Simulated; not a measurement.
AlIn3N4 (ordering on zincblende): the band gap by level of theory

All numbers come from a plane-wave code. These are computed values for a non-magnetic cell that may be hypothetical; none is a measurement.

Structure: AlIn3N4 as one 8-atom ordering (Pmm2) on the zincblende lattice, at its r2SCAN minimum. It is orthorhombic, Pmm2 (No. 25); conventional cell a = 3.402 Å, b = 6.874 Å, c = 4.833 Å, 14.13 Å³ an atom. Al is surrounded by 4 N at 1.90–1.96 Å; N is surrounded by 2 Al at 1.96 Å and 2 In at 2.18 Å; In is surrounded by 4 N at 2.13–2.18 Å; N is surrounded by 1 Al at 1.90 Å and 3 In at 2.15–2.17 Å; In is surrounded by 4 N at 2.14–2.17 Å; N is surrounded by 4 In at 2.13–2.14 Å.

```xyz
8
Lattice="3.4022 0.0000 0.0000 0.0000 6.8738 0.0000 0.0000 0.0000 4.8328" Properties=species:S:1:pos:R:3 pbc="T T T"
Al    0.0000    0.0000   -0.0181
N     1.7011    0.0000    0.9624
In    1.7011    1.6266    2.4121
N     0.0000    1.5564    3.7292
In    0.0000    3.4369   -0.0124
N     1.7011    3.4369    1.2839
In    1.7011    5.2472    2.4121
N     0.0000    5.3173    3.7292
```

Relaxed lattice by functional, symmetry kept:

| functional | k mesh | a (Å) | b (Å) | c (Å) | volume (Å³/atom) |
| --- | --- | --- | --- | --- | --- |
| PBE | 8×4×6 | 3.435 | 6.934 | 4.878 | 14.52 |
| r2SCAN | 6×4×6 | 3.402 | 6.874 | 4.833 | 14.13 |

Band edges at fixed r2SCAN geometry:
```json
{"level": "PBE", "k mesh": "8×4×6", "gap (eV)": "0.27", "kind": "direct", "edges": "Γ", "least direct gap (eV)": "0.27", "rough cost": "28 core-seconds"}
{"level": "PBE+SOC", "k mesh": "8×4×6", "gap (eV)": "0.27", "kind": "direct", "edges": "Γ", "least direct gap (eV)": "0.27", "rough cost": "2.1 core-minutes"}
{"level": "r2SCAN", "k mesh": "8×4×6", "gap (eV)": "0.59", "kind": "direct", "edges": "Γ", "least direct gap (eV)": "0.59", "rough cost": "40 core-seconds"}
{"level": "HSE06", "k mesh": "4×2×4", "gap (eV)": "1.27", "kind": "direct", "edges": "Γ", "least direct gap (eV)": "1.27", "rough cost": "3 core-minutes"}
{"level": "PBE0", "k mesh": "4×2×4", "gap (eV)": "1.95", "kind": "direct", "edges": "Γ", "least direct gap (eV)": "1.95", "rough cost": "4 core-minutes"}
```
PBE, PBE+SOC: smearing of 0.02 eV; the others have fixed occupations.
Wave cutoffs: 420 eV, 500 eV (r2SCAN).
Costs come from shared machines and give only the order; PBE's includes the band path. The runs had 4 threads of AMD EPYC 9B14 (Zen 4), on a shared host.

The HSE06 gap is direct at Γ: 1.27 eV. Spin-orbit coupling changes the PBE gap by 0.00 eV, to 0.27 eV. With so small a gap spin-orbit coupling can invert the bands, which the size of the gap doesn't show: the edges may have crossed and parted again.

r2SCAN covers 31 % of the step from PBE to HSE06, while HSE06 needs about 5 times r2SCAN's rough cost (on a coarser mesh). For gaps to 0.1 eV, spin-orbit coupling (up to 0.01 eV here) can be left out. Among these functionals the gap stays direct.

r2SCAN (ground state on 6×4×4): ε∞: 7.22, 7.17 and 6.74 along x, y and z. Born charges, averaged over directions: Al +2.58, N -2.82 to -2.78, In +2.87 e.

Only the levels marked +SOC include spin-orbit coupling.

The meshes of the hybrids are coarse, so their gaps aren't converged to the digits shown.
